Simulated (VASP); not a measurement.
# C₂H₄O₂: constrained RPA: how the levels kept from screening move one pair's Coulomb integrals

C₂H₄O₂, molecule in box, 8 atoms in the cell. PBE, constrained RPA for the effective Coulomb interaction; PAW potentials C_GW, O_GW, H_GW (PBE set).

Room added around the molecule (Å): 8; Target states: HOMO and LUMO; Empty bands asked for: 350; Cutoff of the response function (eV): 80.

## Input

INCAR.step1:
```
SYSTEM = H2CO
  ALGO = Normal
  EDIFF = 1E-7
  ENCUT = 420
  GGA = PE
  ISMEAR = -1
  LASPH = .TRUE.
  LCHARG = .FALSE.
  LWAVE = .TRUE.
  NELM = 150
  PREC = Accurate
  SIGMA = 0.02
```

INCAR.step2, as INCAR.step1 but for:
```
- NELM = 150
+ LOPTICS = .TRUE.
+ NBANDS = 362
+ NELM = 40
+ NELMIN = 12
```

INCAR.step3:
```
SYSTEM = H2CO
  ALGO = CRPA
  ENCUT = 420
  ENCUTGW = 80
  GGA = PE
  ISMEAR = -1
  LASPH = .TRUE.
  LCHARG = .FALSE.
  LOCALIZED_BASIS = BLOCH
  LWAVE = .FALSE.
  NBANDS = 364
  NTARGET_STATES = 12 13
  PREC = Accurate
  PRECFOCK = Fast
  SIGMA = 0.02
```

INCAR.step4, as INCAR.step3 but for:
```
+ NCRPA_BANDS = 12 13
```

INCAR.step5 to INCAR.step6 change the same tag again: NCRPA_BANDS = 11 12 13 14, 10 11 12 13 14 15.

KPOINTS:
```
k-points
0
Gamma
  1 1 1
```

POSCAR:
```
H2CO
1.0
    9.7700000000      0.0000000000      0.0000000000
    0.0000000000     11.9700000000      0.0000000000
    0.0000000000      0.0000000000      9.9500000000
C O H
2 2 4
Direct
    0.5044831100      0.5914244000      0.4866180900
    0.5048925200      0.3987928200      0.5198241200
    0.5099283500      0.4990518000      0.5772010100
    0.4964278400      0.3810066900      0.4018442300
    0.4093961100      0.5899289900      0.4292110500
    0.5096008200      0.6658939000      0.5489597900
    0.5906038900      0.5887259900      0.4169497500
    0.5097543400      0.3341061000      0.5981557700
```

Commands (each step's output is kept before the next begins):
```
cat potpaw_PBE.64/C_GW/POTCAR potpaw_PBE.64/O_GW/POTCAR potpaw_PBE.64/H_GW/POTCAR > POTCAR
cp INCAR.step1 INCAR
mpirun -np 4 vasp_std > vasp.out
cp INCAR.step2 INCAR
mpirun -np 4 vasp_std > vasp.out
cp INCAR.step3 INCAR
mpirun -np 4 vasp_std > vasp.out
rm WFULL*.tmp
cp INCAR.step4 INCAR
mpirun -np 4 vasp_std > vasp.out
rm WFULL*.tmp
cp INCAR.step5 INCAR
mpirun -np 4 vasp_std > vasp.out
rm WFULL*.tmp
cp INCAR.step6 INCAR
mpirun -np 4 vasp_std > vasp.out
```

## Result

- Smallest screened Coulomb mean in the table (eV): 8.87
- Largest (eV): 9.15

The same integrals with different levels kept from screening:

| Transitions left out of the screening | Number of target states | Screened Coulomb mean (eV) | Screened exchange between states (eV) | Bare exchange between states (eV) |
|---|---|---|---|---|
| nothing | 2 | 8.87 | 0.24 | 0.27 |
| HOMO and LUMO (bands 12 to 13) | 2 | 8.87 | 0.25 | 0.27 |
| HOMO-1 to LUMO+1 (bands 11 to 14) | 2 | 9.13 | 0.25 | 0.27 |
| HOMO-2 to LUMO+2 (bands 10 to 15) | 2 | 9.15 | 0.25 | 0.27 |

Target levels:

| Band | Energy (eV) | Occupation |
|---|---|---|
| 12 | -6.43 | 1.00 |
| 13 | -0.93 | 0.00 |

VASP 6.6.1 took 125 s on 4 cores (AMD EPYC 9R45 (Zen 5)), a shared host.
